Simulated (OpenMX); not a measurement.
Input of an OpenMX 3.8.5 run:

Contents of AgAu.dat:

```
System.CurrrentDirectory             ./
System.Name                          AgAu
DATA.PATH                            ./DFT_DATA13
level.of.stdout                      1
level.of.fileout                     0
Species.Number                       2
<Definition.of.Atomic.Species
  Ag  Ag7.0-s3p2d2           Ag_PBE13
  Au  Au7.0-s3p2d2f1         Au_PBE13
Definition.of.Atomic.Species>

Atoms.Number                         2
Atoms.SpeciesAndCoordinates.Unit     FRAC
<Atoms.SpeciesAndCoordinates
    1  Ag    0.0000000000    0.0000000000    0.0000000000   8.500  8.500
    2  Au    0.5000000000    0.5000000000    0.5000000000   8.500  8.500
Atoms.SpeciesAndCoordinates>

Atoms.UnitVectors.Unit               Ang
<Atoms.UnitVectors
     2.9763600000    0.0000000000    0.0000000000
     0.0000000000    2.9763600000    0.0000000000
     0.0000000000    0.0000000000    4.1895200000
Atoms.UnitVectors>

scf.XcType                           GGA-PBE
scf.SpinPolarization                 off
scf.ElectronicTemperature            580.226
scf.energycutoff                     400.0
scf.maxIter                          100
scf.EigenvalueSolver                 band
scf.Kgrid                            7 7 5
scf.Mixing.Type                      rmm-diisk
scf.Init.Mixing.Weight               0.05
scf.Min.Mixing.Weight                0.001
scf.Max.Mixing.Weight                0.3
scf.Mixing.History                   25
scf.Mixing.StartPulay                8
scf.criterion                        1.0e-8
scf.stress.tensor                    on
MD.Type                              nomd
```

Potentials or basis: OpenMX 2013 PBE set, Ag7.0-s3p2d2, Au7.0-s3p2d2f1, grid cutoff 400 Ry.

The run is started by

```bash
$ openmx AgAu.dat -nt 1 > AgAu.std
```

Q: Predict the pressure.

A: -2.6 GPa.

Q: What does it give for the band gap on the k mesh?

A: None (metal or under the smearing width).

Q: What does it give for the Mulliken charges?

A: Ag +0.16; Au -0.16 e.

Caveat: the basis of atomic orbitals isn't converged, which shifts pressures, moduli and gaps. Spin-orbit coupling is left out, which matters for the levels of Au.

Run time: the PBE single point behind this (2 atoms in its input) took 1.8 min on one thread of Arm Neoverse V1. The host was shared, so the time is rough.
